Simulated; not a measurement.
EuN: from a first guess to the relaxed zincblende type

First guess:

```
CELL_PARAMETERS angstrom
0.00000 2.74198 2.74198
2.74198 0.00000 2.74198
2.74198 2.74198 0.00000
ATOMIC_POSITIONS crystal
Eu 0.00000 0.00000 0.00000
N 0.25000 0.25000 0.25000
```

These are results of an electronic-structure code, DFT, PBE, PAW with the program's default frozen-core files, scalar-relativistic, not measurements.

Cell and atoms relax within the symmetry of the start on a 12×12×12 k mesh with 0.08 eV Fermi–Dirac smearing, from parallel moments.

The start is built from a prototype, known or not as a phase of this compound; the cutoff is 420 eV.

Semilocal functionals without a Hubbard term describe localised f shells poorly; where the shell is localised, the real material differs.

No spin–orbit coupling, which matters for the heavy atoms here.

The magnetic state is the one reached from parallel moments; other orders may lie lower.

Question: What is the pressure of the first guess?

Answer: -3.92 GPa.

Question: What does it relax to?

Answer: a = 5.389 Å, b = 5.389 Å, c = 5.389 Å, α = 90.00°, β = 90.00°, γ = 90.00° (conventional cell), 19.56 Å³ per atom:
```
CELL_PARAMETERS angstrom
0.00000 2.69426 2.69426
2.69426 0.00000 2.69426
2.69426 2.69426 0.00000
ATOMIC_POSITIONS crystal
Eu 0.00000 0.00000 0.00000
N 0.25000 0.25000 0.25000
```

Question: How much energy does the relaxation release?

Answer: 14 meV/atom.

Question: What moment does the relaxed primitive cell (2 atoms) carry?

Answer: 6.00 μB.

The run behind this (2 atoms in its input) took 1.8 min on one thread (processor not recorded). Command: `dft run input.yaml --threads 1 --pin off --max-ram 3072MiB --backend cpu --events-out ev --progress --plain --runs-dir out`. The program was a development build.
